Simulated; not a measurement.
NbRu on several prototypes, a ranking of structure types by relaxed energy

Computed with the Python package of the program (0.2.0).

The script, `prototypes_nbru.py`:
```python
# -*- coding: utf-8 -*-
import warnings

import dft as az
import numpy as np
from tabulate import tabulate


def cuau(A, B, a):
    return (
        az.Lattice.from_parameters(a, a, 1.35 * a, alpha=90, beta=90, gamma=90)
        .space_group(123)
        .atom(A, [0, 0, 0])
        .atom(B, [0.5, 0.5, 0.5])
    )


def rocksalt(a_site, b_site, a):
    return (
        az.Lattice.fcc(a)
        .space_group(225)
        .atom(a_site, [0, 0, 0])
        .atom(b_site, [0.5, 0.5, 0.5])
        .primitive()
    )


def nias(A, B, a):
    return (
        az.Lattice.from_parameters(a, a, 1.6 * a, alpha=90, beta=90, gamma=120)
        .space_group(194)
        .atom(A, [0, 0, 0])
        .atom(B, [1 / 3, 2 / 3, 0.25])
    )


def zincblende(A, B, a):
    return (
        az.Lattice.fcc(a)
        .space_group(216)
        .atom(A, [0, 0, 0])
        .atom(B, [0.25, 0.25, 0.25])
        .primitive()
    )


def run_phase(name, crystal):
    calc = (
        crystal.calculation()
        .scf(tolerance=1e-08)
        .functional('pbesol')
        .basis(520)
        .kpoints(spacing=0.27)
        .occupations('gaussian', width=0.1)
        .stress()
        .band_table()
    )
    calc = calc.relax(force_tolerance=0.03, max_steps=60, cell=True)
    return calc.run(threads=1)


def volume_per_atom(outcome):
    return abs(np.linalg.det(outcome.lattice.cell_ang)) / len(outcome.lattice.sites)


def pressure_gpa(outcome):
    return float(np.trace(outcome.report['stress_gpa']) / 3)

warnings.simplefilter('ignore', az.DeckWarning)

phases = {}
phases['CuAu'] = cuau('Nb', 'Ru', 2.82)
phases['rocksalt'] = rocksalt('Nb', 'Ru', 4.96)
phases['NiAs'] = nias('Nb', 'Ru', 3.5)
phases['zincblende'] = zincblende('Nb', 'Ru', 5.29)

done = {}
for name, crystal in phases.items():
    try:
        done[name] = run_phase(name, crystal)
    except az.NonConvergedError as error:
        print(name, 'did not converge:', str(error)[:120])

energy = {name: o.report['energy_sigma0_ev'] / len(o.lattice.sites) for name, o in done.items()}
lowest = min(energy.values())
rows = [(name, len(o.lattice.sites), 1000 * (energy[name] - lowest), volume_per_atom(o), pressure_gpa(o)) for name, o in done.items()]
rows.sort(key=lambda row: row[2])
print(tabulate(rows, headers=['phase', 'atoms', 'dE (meV/atom)', 'V (A^3/atom)', 'P (GPa)'], floatfmt='.4f', tablefmt='rst'))
print('lowest in energy:', rows[0][0])
```

Output of `python prototypes_nbru.py`:
```text
==========  =======  ===============  ==============  =========
phase         atoms    dE (meV/atom)    V (A^3/atom)    P (GPa)
==========  =======  ===============  ==============  =========
CuAu              2           0.0000         15.4855     0.0044
NiAs              4         245.3603         15.5333     0.0065
rocksalt          2         601.5228         16.9156     0.0123
zincblende        2        1536.2888         22.3789     0.0146
==========  =======  ===============  ==============  =========
lowest in energy: CuAu
```

By space group at the end of each run: P4/mmm (+0 meV an atom, 15.5 Å³), P6_3/mmc (+245 meV an atom, 15.5 Å³), Fm-3m (+602 meV an atom, 16.9 Å³) and F-43m (+1536 meV an atom, 22.4 Å³).

What to keep in mind:
- The run is spin-unpolarised.
- The program warned that this SCF threshold is loose for forces or stresses.
- Pressure is positive in compression.
- The cells are built on prototypes, so most aren't the phase found in nature. Rows bear the name of their start, and a relaxation keeps or raises the symmetry. Differences under about 40 meV an atom lie within the error of mesh and functional.
- The script silences the warnings on its input, which a real study should read.
- Timing: 2.1 min on 1 thread of Arm Neoverse V2, with other jobs on the host, peak memory 0.51 GiB.

(A comment or docstring line of the script was reworded after the run, the code is as it ran; lines on the test bed's own set-up are left out of the output.)
